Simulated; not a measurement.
Computed with DFT PBE, scalar-relativistic, plane waves, PAW. Settings: cutoff 420 eV, Γ-centred meshes spaced at most about 0.3 Å⁻¹, and about 0.25 Å⁻¹ or finer for metals (2π included), Gaussian smearing. No spin polarisation.

All energies are static (0 K, no zero-point motion).

Question: Order these relaxed structures of SbP3 by energy, lowest first, with the energy over the lowest of them.
A.

```xyz
4
Lattice="4.1621 0.0000 0.0000 0.0000 4.1621 0.0000 0.0000 0.0000 4.1621" Properties=species:S:1:pos:R:3 pbc="T T T"
Sb    0.0000    0.0000    0.0000
P     0.0000    2.0811    2.0811
P     2.0811    0.0000    2.0811
P     2.0811    2.0811    0.0000
```

B.

```xyz
4
Lattice="5.9722 0.0000 0.0000 -2.9861 5.1721 0.0000 0.0000 0.0000 5.6719" Properties=species:S:1:pos:R:3 pbc="T T T"
Sb    0.0000    0.0000    1.3202
P    -2.3456    4.0628    3.5120
P     4.6913    0.0000    3.5120
P     0.6405    1.1093    3.5120
```

C.

```xyz
4
Lattice="0.0000 3.2888 3.2888 3.2888 0.0000 3.2888 3.2888 3.2888 0.0000" Properties=species:S:1:pos:R:3 pbc="T T T"
Sb    0.0000    0.0000    0.0000
P     3.2888    3.2888    3.2888
P     1.6444    1.6444    1.6444
P     4.9331    4.9331    4.9331
```

Answer: B (0 meV/atom), C (457 meV/atom), A (580 meV/atom). Forms: B P31m; C BiF3 (D0_3) type, Fm-3m; A Cu3Au (L1_2) type, Pm-3m. Counting P atoms around Sb (those within 1.25 times the shortest such distance or 1.15 times the sum of covalent radii; a plus sign parts nearer from farther groups; the shortest distance is added where it exceeds 1.18 times the sum of covalent radii): B has Sb 3; C has Sb 8+6; A has Sb 12 from 2.9 Å. B holds P–P units of three or more atoms (shortest 2.22 Å) (bonds between like non-metal atoms; other contacts aren't counted). All come from invented guesses. Even the lowest of the cells shown lies +0.21 eV/atom against the elements.

No dispersion correction is applied, so the spacing and binding between layers, chains or molecules are poorly described (P31m), and this can change margins and order among such cells. Spin–orbit coupling, which can matter for Sb, is left out. Cells relaxed within their symmetry can be saddle points. Some types were kept out of the candidates beforehand, so the set may lack a known form.
